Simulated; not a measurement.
BaBr2 built on the 3R-MoS2 prototype, relaxed with r2SCAN+rVV10: 5 runs, each a calculation of independent-particle optics. It is trigonal, R3m (No. 160); conventional cell a = 4.633 Å, c = 19.542 Å, 40.36 Å³ an atom. Around Ba lie 6 Br at 3.23–3.24 Å; around Br lie 3 Ba at 3.23 Å; around Br lie 3 Ba at 3.24 Å. The calculation is spin-unpolarised, and the structure need not be a phase that has been made.

```
Ba Br
1.0
     2.31648    1.33742    6.51410
    -2.31648    1.33742    6.51410
     0.00000   -2.67484    6.51410
Ba Br
1 2
Direct
  0.00039 0.00039 0.00039
  0.42645 0.42645 0.42645
  0.23982 0.23982 0.23982
```

On meshes this coarse, single peaks can be features of the mesh. No local fields, no excitons; the zone sum runs over the cells of the mesh, and ε∞ includes the bands left out of the spectrum. Up to four peaks are listed, those above 15 % of the tallest and inside the complete range; the four can differ from row to row. Rows marked drawn have settings drawn at random (some not listed).

```csv
functional,k mesh,broadening (eV),scissors (eV),range (eV),settings,direct gap on the mesh before scissors (eV),ε∞ xx,ε∞ yy,ε∞ zz,complete up to (eV),tallest peaks of mean ε₂ (eV)
PBE,6×6×6,0.1,0.00,0–17,chosen,3.61,3.53,3.53,3.53,17.0,5.80 6.75 7.65 9.10
r2SCAN,6×6×6,0.1,0.00,0–17,chosen,4.08,3.26,3.26,3.23,17.0,6.20 7.30 8.30 9.85
PBE,6×6×6,0.1,1.05 (to HSE06),0–17,chosen,3.61,3.24,3.24,3.23,17.0,6.90 7.80 8.70 10.15
r2SCAN,6×6×6,0.4,2.50,0–6,drawn,4.08,2.77,2.77,2.74,6.0,none
PBEsol,6×6×6,0.4,2.50,0.5–6,drawn,3.46,2.97,2.97,2.97,6.0,none
```

Spin-orbit coupling is left out.

Time and hardware: 5 timed runs behind this (inputs of 3 atoms) needed 10 to 39 s of wall time each (median 22 s), on 4 threads of Arm Neoverse V2. Launch command: `dft run input.yaml --threads 4 --pin off --max-ram 3686MiB --backend cpu --events-out ev --progress --plain --runs-dir out`. The hosts were shared, and the program was a development build.
